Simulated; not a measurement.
# MgTe (zincblende) under strain

MgTe (zincblende), relaxed with r2SCAN. It is cubic, F-43m (No. 216); a = 6.466 Å in the conventional setting, 33.80 Å³ an atom. Around Mg lie 4 Te at 2.80 Å; around Te lie 4 Mg at 2.80 Å.

The axes x, y and z are those of this cell:
```
Mg Te
1.0
     0.00000    3.23311    3.23311
     3.23311    0.00000    3.23311
     3.23311    3.23311    0.00000
Mg Te
1 1
Direct
  0.00000 0.00000 0.00000
  0.25000 0.25000 0.25000
```

Unstrained: The PBE gap is direct at Γ: 2.416 eV. The r2SCAN gap is direct at Γ: 3.104 eV. The HSE06 gap is direct at Γ: 3.267 eV. Meshes: PBE 8×8×8, r2SCAN 8×8×8, HSE06 6×6×6. Strains are changes of length per length. After each strain the atoms were relaxed again with r2SCAN within the symmetry that the strain leaves, so tilts or polar shifts that break it weren't tested; points keep the names that they have in the unstrained zone. These are computed values for a spin-unpolarised cell that may be hypothetical; none is a measurement.

Changes of the least gap in eV (an overlap counts as a negative gap):
```csv
strain,volume change (%),space group,PBE,r2SCAN,HSE06,"energy rise, r2SCAN (meV/atom)"
uniaxial +1.13 % along x,+1.1,I-4m2,-0.061,-0.065,-0.066,0.7
isotropic +4.34 % on every length,+13.6,F-43m,-0.535,-0.581,-0.587,59.0
uniaxial +3.14 % along [111],+3.1,R3m,-0.209,-0.226,-0.226,6.5
```

Uniaxial +1.13 % along x, other directions held. HSE06: the gap goes from 3.267 to 3.201 eV (-0.066 eV); with r2SCAN the top three valence levels at Γ, degenerate before, become 2+1 from the top over 33 meV. Stress change with r2SCAN, compression positive: xx -0.54, yy -0.35, zz -0.35 GPa.

Isotropic +4.34 % on every length. HSE06: the gap goes from 3.267 to 2.680 eV (-0.587 eV). Stress change with r2SCAN, compression positive: xx -3.67, yy -3.67, zz -3.67 GPa. For HSE06, dE_g/d ln V = -4.6 eV over this step.

Uniaxial +3.14 % along [111], other directions held. HSE06: the gap goes from 3.267 to 3.041 eV (-0.226 eV); with r2SCAN the top three valence levels at Γ, degenerate before, become 2+1 from the top over 182 meV. Stress change with r2SCAN, compression positive: xx -1.09, yy -1.09, zz -1.09, xy -0.41, xz -0.41, yz -0.41 GPa.

No spin-orbit coupling is included; it can move band edges with weight on the heavy atoms by tenths of an eV.

The splittings at Γ are without spin-orbit coupling, which regroups them where it is of like size or larger.

Wall time of the runs with 2 atoms in the input: PBE single point (4 runs), 1.6 to 2.6 s each; r2SCAN single point (4 runs), 3.3 to 5.8 s each; HSE06 single point (4 runs), 48 to 54 s each. They ran on 2 to 4 threads of Arm Neoverse V2 (where recorded). Launch command of the longest: `dft run input.yaml --threads 2 --pin off --max-ram 2211MiB --backend cpu --events-out ev --progress --plain --runs-dir out`. This isn't a like-for-like benchmark. Some hosts were shared, so the times are rough. The program was a development build.
